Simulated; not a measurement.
# GaN (F-43m): G0W0 quasiparticle calculation, by script

How far does GW move the levels of GaN (F-43m)? Wanted for GaN (F-43m): a G0W0 quasiparticle calculation.

All numbers are computed with an electronic-structure code, driven from Python. Level of theory: G0W0 on DFT LDA, plane waves, PAW.

**Experimental background.**

From a printed reference work, textbook, for a bulk crystal of GaN at 0 K: band gap 3.299 eV (direct).

The results are compared with them further down.

## (1) The system

It takes space group F-43m (No. 216, cubic). The conventional cell has a = 4.507 Å, b = 4.507 Å, c = 4.507 Å, α = 90.00°, β = 90.00°, γ = 90.00°. Ga (site symmetry -43m) has 4 N at 1.95 Å as nearest neighbours. Around N (site symmetry -43m) lie 4 Ga at 1.95 Å.

The script holds or builds the structure itself.

## (2) The script

The input, gan_gw.py:

```python
"""One-shot GW for GaN."""

import logging
import sys
import warnings

import dft as az
from ase import Atoms

logging.basicConfig(stream=sys.stdout, format="%(levelname)s %(message)s")
log = logging.getLogger("calc")
log.setLevel(logging.INFO)

KGRID = (5, 5, 5)
OCCUPATIONS = "fixed"

warnings.simplefilter("ignore", az.DeckWarning)

atoms = Atoms(
    ["Ga", "N"],
    scaled_positions=[
        (0.0, 0.0, 0.0),
        (0.75, 0.75, 0.75),
    ],
    cell=[
        (0.0, 2.253501, 2.253501),
        (2.253501, 0.0, 2.253501),
        (2.253501, 2.253501, 0.0),
    ],
    pbc=True,
)
crystal = az.Crystal.from_ase(atoms)

calculation = (
    crystal.calculation()
    .functional(az.Functional.LDA)
    .kpoints(*KGRID)
    .occupations(OCCUPATIONS)
    .gw(empty_bands=80, screening_cutoff=150, quasiparticle_bands=("v1", "c1"))
)
events = []
result = calculation.session().plan().execute(on_event=events.append, runs_dir="gw_run")
gw = next(e["data"] for e in events if e["event"] == "gw_qp")
top = gw["frontier_bands"]["highest_filled_band"]
log.info(" k band    E_KS   Sigma_x  Sigma_c     Vxc      Z    E_QP (eV)")
for qp in gw["qp"]:
    log.info(f"{qp['ik']:2d} {qp['band']:4d} {qp['eps_ks_ev']:7.3f} {qp['sigma_x_ev']:9.3f} {qp['sigma_c_at_ks_ev']:8.3f} {qp['vxc_ev']:8.3f} {qp['z']:6.3f} {qp['e_qp_ev']:8.3f}")
for key, label in (("eps_ks_ev", "Kohn-Sham"), ("e_qp_ev", "G0W0")):
    filled = max(qp[key] for qp in gw["qp"] if qp["band"] <= top)
    empty = min(qp[key] for qp in gw["qp"] if qp["band"] > top)
    log.info(f"{label} gap on the mesh: {empty - filled:.3f} eV")
print("static dielectric eigenvalues (RPA, this mesh):", [round(e, 3) for e in gw["screening"][0]["eps_tensor_eigenvalues"]])
```

## (3) Running it

Launch:

```
python gan_gw.py
```

The log of the run:

```text
INFO  k band    E_KS   Sigma_x  Sigma_c     Vxc      Z    E_QP (eV)
INFO  0    9   9.295   -23.895    3.003  -20.435  0.787    8.935
INFO  0   10  11.019   -11.459   -3.710  -16.085  0.816   11.764
INFO  1    9   8.920   -23.475    3.053  -19.921  0.788    8.527
INFO  1   10  12.912   -11.409   -3.980  -16.492  0.811   13.803
INFO  2    9   8.396   -22.930    3.143  -19.233  0.787    7.961
INFO  2   10  13.781   -10.212   -4.422  -15.811  0.823   14.746
INFO  3    9   8.213   -22.790    3.139  -19.056  0.789    7.745
INFO  3   10  13.495   -11.299   -4.017  -16.432  0.807   14.392
INFO  4    9   7.622   -22.211    3.237  -18.323  0.788    7.109
INFO  4   10  14.493    -9.674   -4.447  -15.209  0.817   15.377
INFO  5    9   7.872   -22.405    3.203  -18.587  0.788    7.389
INFO  5   10  15.365    -9.891   -4.652  -15.800  0.821   16.392
INFO  6    9   8.667   -23.173    3.089  -19.564  0.788    8.257
INFO  6   10  14.696   -11.064   -4.544  -16.959  0.804   15.778
INFO  7    9   6.780   -21.418    3.359  -17.326  0.787    6.205
INFO  7   10  12.904    -8.610   -4.079  -13.382  0.833   13.480
INFO  8    9   6.912   -21.519    3.340  -17.462  0.787    6.349
INFO  8   10  13.745    -8.984   -4.158  -13.919  0.830   14.388
INFO  9    9   6.640   -21.199    3.280  -17.158  0.789    6.041
INFO  9   10  15.299    -9.529   -4.410  -14.934  0.816   16.108
INFO Kohn-Sham gap on the mesh: 1.724 eV
INFO G0W0 gap on the mesh: 2.829 eV
static dielectric eigenvalues (RPA, this mesh): [7.606, 7.606, 7.606]
```

Wall time 13 s (1 thread of AMD EPYC 7R43 (Zen 3), shared host); peak memory 0.44 GiB.

Lines on the test bed's own set-up are left out of the output.

## (4) Size and end state of the run

The report of the run holds:

```csv
item,value
SCF cycles in all,6
k-points solved,10
plane waves,459
bands,13
valence electrons,18
free energy (eV),-4082.05065
Fermi level (eV),9.295
"lowest empty less highest filled level on the mesh, by band count (eV)",1.724
```

## (5) Results

| quantity | value |
| --- | --- |
| free energy of the DFT start | -4082.0506 eV (-2041.0253 eV/atom) |
| gap on the mesh (DFT) | 1.72 eV |
| quasiparticle gap | 2.829 eV |

Against the measured gap of GaN, 3.299 eV (direct; 0 K; a printed reference work, textbook), the calculated 2.83 eV is off by -14.2 %. That is the quasiparticle gap on this mesh. On the mesh the gap is 1.72 eV; the true edges may lie between its points. Notes:
- Energy and stress may still move on a finer k-point mesh.
- This cell is a computed structure, which may not be the phase found in nature.
- Mesh, empty bands and screening cutoff are small, so the quasiparticle gap isn't converged, and it is read on the mesh points alone.
